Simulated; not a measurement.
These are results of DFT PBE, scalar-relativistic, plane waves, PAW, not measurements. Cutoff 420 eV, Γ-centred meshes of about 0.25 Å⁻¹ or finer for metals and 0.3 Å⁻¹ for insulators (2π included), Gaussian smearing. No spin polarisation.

Relaxed structures of Si3Br, with energies over the first row. Coordination counts Si atoms around Br (those within 1.25 times the shortest such distance or 1.15 times the sum of covalent radii).

```tsv
#	form	sites	V (Å³/atom)	coordination	ΔE (meV/atom)
1	P-3m1	Si 2d, 2d, 2d; Br 2d	25.0	Br 1	0
2	Pmna	Si 4h, 4h, 4h; Br 4h	24.9	Br 1	41
```

A further structure, relaxed alike:

```
Si Br
1.0
     1.95060    1.12618   15.16694
    -1.95060    1.12618   15.16694
     0.00000   -2.25236   15.16694
Si Br
6 2
Direct
  0.07733 0.07733 0.07733
  0.39401 0.39401 0.39401
  0.34190 0.34190 0.34190
  0.65810 0.65810 0.65810
  0.92267 0.92267 0.92267
  0.60599 0.60599 0.60599
  0.12666 0.12666 0.12666
  0.87334 0.87334 0.87334
```

**Question.** Place it among the others.

**Answer.** It is the lowest, 11 meV/atom below row 1, with space group R-3m (No. 166) and 25.0 Å³/atom. Counting Si atoms around Br, this cell and row 1 both have Br 1. This cell and row 1 both hold Si–Si nets. Si on its first site is surrounded by 1 Br at 2.24 Å and 3 Si at 2.38 Å; around Si on its second site lie 4 Si at 2.37–2.38 Å; Si on its third site is surrounded by 4 Si at 2.37–2.38 Å; Br has 1 Si at 2.24 Å.

No dispersion correction is applied, so the spacing and binding between layers, chains or molecules are poorly described (R-3m, P-3m1, Pmna), and this can change margins and order among such cells. With atoms moved at random, row 1, row 2 and the further cell came back. Some structure types and database cells were kept out of the candidates from the start, so a known form may be missing.

Timing: 3 of the runs behind this (PBE cell relaxation; inputs of 8 to 16 atoms) needed 99 s to 7 min of wall time each, on one thread of Intel Xeon at 2.7 GHz. Launch command: `dft run input.yaml --threads 1 --pin off --max-ram 2560MiB --backend cpu --events-out ev --progress --plain --runs-dir out`. The hosts were shared, and the program was a development build.
